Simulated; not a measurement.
# Relaxing CsAl3

Method: DFT r2SCAN, scalar-relativistic, plane waves, PAW. Cutoff 500 eV, Γ-centred k mesh, Gaussian smearing, no spin polarisation in the final step.

The start puts CsAl3 on the BiF3 (D0_3) structure type (Fm-3m, No. 225), with Cs in place of Bi, Al in place of F, at a guessed volume.

```
CELL_PARAMETERS angstrom
0.00000 3.72604 3.72604
3.72604 0.00000 3.72604
3.72604 3.72604 0.00000
ATOMIC_POSITIONS crystal
Cs 0.00000 0.00000 0.00000
Al 0.50000 0.50000 0.50000
Al 0.25000 0.25000 0.25000
Al 0.75000 0.75000 0.75000
```

Cell and atoms relax at zero pressure; the relaxation can't lower the symmetry of the start.

Energies over the elements count from the elements' standard structures at the same level, with no empirical corrections.

(1) Which crystal results?

(2) What are its volume, energy, density and gap?

## Answers

(1) It keeps Fm-3m (No. 225). The result has the BiF3 (D0_3) structure. Conventional cell: a = 7.500 Å. Cs has 8 Al at 3.25 Å and 6 Al at 3.75 Å; around Al on Wyckoff site b (1 atom of the primitive cell) lie 8 Al at 3.25 Å and 6 Cs at 3.75 Å; Al on Wyckoff site c (2 atoms of the primitive cell) is coordinated by 4 Al at 3.25 Å, 4 Cs at 3.25 Å and 6 Al at 3.75 Å.

```
Cs Al
1.0
     0.00000    3.74981    3.74981
     3.74981    0.00000    3.74981
     3.74981    3.74981    0.00000
Cs Al
1 3
Direct
  0.00000 0.00000 0.00000
  0.50000 0.50000 0.50000
  0.25000 0.25000 0.25000
  0.75000 0.75000 0.75000
```

(2) The volume per atom is 26.36 Å³ and the density is 3.37 g/cm³. The energy over the elements is 0.72 eV/atom. The gap on the 12×12×12 mesh is 0 eV (a metal).

The final run used a 12×12×12 mesh on its 4-atom cell and 0.10 eV smearing. The k mesh leaves about 4 meV/atom of noise in metals. Symmetry constrained the relaxation, so the result can be a saddle point.

Cost: 2 runs of about 0.89 core-minutes in all, on Arm Neoverse V2 (shared hosts).